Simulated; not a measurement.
input.yaml

```yaml
crystal:
  lattice:
    - [2.7494945307, 0.0, 0.0]
    - [-1.3747472653, 2.3811321111, 0.0]
    - [0.0, 0.0, 8.8255674389]
  atoms:
    - { symbol: Os, position: [0.0, 0.0, 0.0] }
    - { symbol: Os, position: [1.0, 1.0, 0.5] }
    - { symbol: Os, position: [0.3333333333, 0.6666666667, 0.25] }
    - { symbol: Os, position: [0.6666666667, 0.3333333333, 0.75] }
hamiltonian:
  xc: revpbe
  pseudopotentials:
    kind: paw
    paw:
      Os: "pseudopotentials/Os.paw"
basis:
  ecutwfc: 420
  fft_grid_basis: typed
kpoints:
  mp_grid: { grid: [15, 15, 4], shift: [0, 0, 0] }
magnetization:
  spin_polarized: false
scf:
  occupations: { method: fermi_dirac, width: 0.1 }
  lower_state_search: "off"
output:
  stress: true
```

Terminal output

```
Engine: dft, x86_64-unknown-linux-gnu
Pseudopotentials: kind: paw
Pseudopotential: Os, paw, valence charge 16, recommended cutoff 420 eV (normal) 
Functional definition: revPBE
  parameter kappa = 1.245
  parameter beta = 0.06672455060314922
  exchange = pbe_x(kappa = kappa, mu = beta*pi^2/3)
  correlation = pbe_c(beta = beta)
Crystal: 4 atoms, lattice volume = 57.780 Å³
Basis set: ecut = 420 eV, 1151 PW (Γ)
Bands: 39, of which v1, the nominal top of the filled ones, is band 32 counted from 1 (31 counted from 0)
Symmetry: 24 space group operations
Space group: P63/mmc (ITA 194), of the structure as read, at distance tolerance 3.9e-5 Å
k-points: 81 of 900
Non-local potential: Os, projectors of the file, l = 0: 3, l = 1: 2, l = 2: 2, l = 3: 1
PAW form: soft (Blöchl's): semilocal exchange-correlation on the pseudo side does not see the compensation charge
PAW frozen core: Os, regenerated for the run's functional, and the local potential with it (the file was generated under x = pbe(κ = 0.804, μ = 0.2195149727645171), c = pbe(β = 0.06672455060314922))
PAW one-centre angular grid: Os, 590 points (default); XC on 64 Gauss nodes
Initial density: superposition of atomic densities (neutral atoms: chi_scale 0, normalization atom), corrected by the library's trained network
Initial wavefunctions: pseudopotential atomic-orbital guess
Functional: x = revpbe(κ = 1.245, μ = 0.2195149727645171), c = pbe(β = 0.06672455060314922)
SCF iter   1: F=—  HF=-45575.327388 eV  |F-HF|=—  |Δ(HF+E_count)|=         —  Δρ=8.25e-3  dr2=1.71e-2  ethr=1.77e-3  ⟨swp⟩=5.4  Hψ=10357  notcnv=0
SCF iter   2: F=—  HF=-45575.333491 eV  |F-HF|=—  |Δ(HF+E_count)|=   6.10e-3  Δρ=4.76e-3  dr2=5.59e-3  ethr=2.66e-5  ⟨swp⟩=2.0  Hψ=4256  notcnv=0
SCF iter   3: F=—  HF=-45575.335986 eV  |F-HF|=—  |Δ(HF+E_count)|=   2.50e-3  Δρ=3.29e-4  dr2=3.77e-5  ethr=8.74e-6  ⟨swp⟩=2.4  Hψ=4268  notcnv=0
SCF iter   4: F=—  HF=-45575.335998 eV  |F-HF|=—  |Δ(HF+E_count)|=   1.18e-5  Δρ=6.25e-5  dr2=3.39e-6  ethr=5.88e-8  ⟨swp⟩=2.2  Hψ=4744  notcnv=0
SCF iter   5: F=—  HF=-45575.335998 eV  |F-HF|=—  |Δ(HF+E_count)|=   4.07e-7  Δρ=1.81e-5  dr2=2.84e-7  ethr=5.30e-9  ⟨swp⟩=2.3  Hψ=4397  notcnv=0
SCF iter   6: F=-45575.335998 eV  HF=-45575.335998 eV  |F-HF|=1.16e-10  |Δ(HF+E_count)|=   3.71e-8  Δρ=3.31e-6  dr2=4.34e-9  ethr=1.56e-10  ⟨swp⟩=4.0  Hψ=10042  notcnv=0
SCF 1 converged in 6 iterations: F = -45575.335998 eV  dr2 = 4.34e-9
SCF converged after 6 iterations
Free energy (F): -45575.335998 eV
Harris-Foulkes:  -45575.335998 eV  (|F-HF|=1.16e-10)
Internal energy: -45575.223432 eV  (E = F + TS)
E sigma→0 (E₀):  -45575.279715 eV
Entropy (-TS):   -0.112566 eV (-28.141 meV/atom)
Fermi energy:    25.076007 eV
--- Per-component energies (eV) ---
  E_band       = -311.376115
  E_kinetic    = 2245.005312
  E_local      = -3255.954102  (includes V_loc(G=0)·N_el)
  E_nonlocal   = -11.033939
  E_hartree    = 1340.012343
  E_xc         = -1066.722380
  E_vxc        = -1134.896844  (∫ρ·V_xc dr)
  E_paw        = -36083.463136  (= ΣΔE_a)
  E_vpaw       = -834.520022  (= ΣTr[D̂ρ^β])
  E_aug_tail   = -0.000309  (compensation charges beyond the density's cutoff)
  E_ewald      = -8742.997172
  E_core_change = -0.070049  (= ΣΔE_core)
  E_smearing   = -0.112566  (= −TS)
  E_closure    = 0.000000  (closes the sum)
  Σ components = -45575.335998   (vs F -45575.335998, Δ=0.00e0)
--- Stress (GPa, compression-positive) ---
       -0.712052       0.000000       0.000000
        0.000000      -0.712052      -0.000000
        0.000000      -0.000000       0.831575
  P = ⅓ Tr σ = -0.1975 GPa (-1.975 kbar)
```

The revPBE equation of state behind this (4 atoms in its input) took 1.8 s on 2 threads of Intel Xeon 6975P-C (Granite Rapids). The host was shared, so the time is rough. The program was a development build.
